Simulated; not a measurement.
Structure: ZrSSe (Janus 2H monolayer), at its r2SCAN minimum. In-plane lattice: a = 3.643 Å, b = 3.643 Å, γ = 120.0°; thickness between the outer nuclei 3.23 Å. Zr is surrounded by 3 S at 2.58 Å and 3 Se at 2.72 Å; S is surrounded by 3 Zr at 2.58 Å; Se is surrounded by 3 Zr at 2.72 Å.

```cif
data_structure
_symmetry_space_group_name_H-M 'P 1'
_symmetry_Int_Tables_number 1
_cell_length_a 3.6435
_cell_length_b 3.6435
_cell_length_c 31.1342
_cell_angle_alpha 90.000
_cell_angle_beta 90.000
_cell_angle_gamma 120.000
_cell_volume 357.93
loop_
_atom_site_label
_atom_site_type_symbol
_atom_site_fract_x
_atom_site_fract_y
_atom_site_fract_z
_atom_site_occupancy
Zr1 Zr 0.33333 0.66667 0.29157 1
S1 S 0.66667 0.33333 0.33970 1
Se1 Se 0.66667 0.33333 0.23595 1
```
The sheet repeats along a and b alone.

3 runs of the program on this cell differ in the functional (and in the settings that go with it). Levels are in eV from each run's valence top; v1 is the last filled band, c1 the first empty one.

Run A, mean stress -3.1 N/m (compression positive):
```
point     v5     v3     v1    c1    c2    c3
    Γ  -1.74  -0.38  -0.27  2.20  3.60  3.60
    M  -2.87  -1.93  -0.36  0.85  3.67  3.91
    K  -2.97  -2.38  -0.55  1.42  2.74  4.74
```

Run B, mean stress -0.5 N/m (compression positive):
```
point     v5     v3     v1    c1    c2    c3
    Γ  -1.95  -0.40  -0.23  4.29  5.38  5.38
    M  -3.24  -2.25  -0.43  2.59  5.77  6.22
    K  -3.29  -2.74  -0.66  3.26  4.93  6.78
```

Run C, mean stress +0.1 N/m (compression positive):
```
point     v5     v3     v1    c1    c2    c3
    Γ  -1.73  -0.35  -0.26  2.30  3.63  3.63
    M  -2.84  -1.93  -0.36  0.95  3.74  4.02
    K  -2.91  -2.38  -0.55  1.50  2.86  4.80
```

Question: Match the runs to LDA, PBE, r2SCAN0.

Answer: A is LDA, B is r2SCAN0, C is PBE. In order of the gap: LDA 0.78, PBE 0.89, r2SCAN0 2.58 eV.

Note: simulated data, non-magnetic, for a generated structure that need not be the stable one.

Spin-orbit coupling is left out.

The program warns that its thresholds are loose for a hybrid's stress.

The meshes of the hybrids are coarse, so their gaps aren't converged to the digits shown.

Wall times with 3 atoms in the input: LDA single point, 5.5 s; PBE band structure, 7.2 s; PBE relaxation, 25 s; r2SCAN relaxation, 44 s; r2SCAN0 single point, 4.5 min. They ran on 4 threads of Arm Neoverse V1. Launch command: `dft run input.yaml --threads 4 --pin off --max-ram 5529MiB --backend cpu --events-out ev --progress --plain --runs-dir out`. This isn't a like-for-like benchmark. The hosts were shared with other jobs. The program was a development build.
